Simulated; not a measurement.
**Two states of VF₂**

```
V F
1.0
     4.94751    0.00000    0.00000
     0.00000    4.94751    0.00000
     0.00000    0.00000    3.25225
V F
2 4
Direct
  0.00000 0.00000 0.00000
  0.50000 0.50000 0.50000
  0.30400 0.30400 0.00000
  0.69600 0.69600 0.00000
  0.80400 0.19600 0.50000
  0.19600 0.80400 0.50000
```

Method: r2SCAN, with U_eff = 4.28 eV on V d (all-electron-ortho-atomic projectors); PAW, plane waves to 500 eV, 5×5×7 Γ-centred mesh, fermi-dirac occupations (width 0.1 eV), atoms fixed.

State A: V1 up, V2 down (collinear spin). State B: V1 up, V2 up (collinear spin).

**Question.** Compare the two self-consistent states.

**Answer.** State B is lower by 1.2 meV an atom at zero smearing.

```
state  free energy (meV/atom)  largest moment in a small sphere (μB)  net moment (μB/cell)  gap on mesh (eV)  pressure (GPa)  largest force (eV/Å)
    A                     1.2                                   2.34                  0.00              4.30            -2.2                  0.03
    B                     0.0                                   2.35                  6.00              3.33            -2.2                  0.03
```

Origin: a known structure type with other elements, at an estimated volume, so it need not be a known compound. Caveats: an odd or shifted mesh can miss the band edges, so this level's true gap may be smaller.

Cost: of two timed runs behind this (inputs of 6 atoms), the shorter took 44 s of wall time and the longer 45 s, on one thread (processor not recorded). The program was a development build.
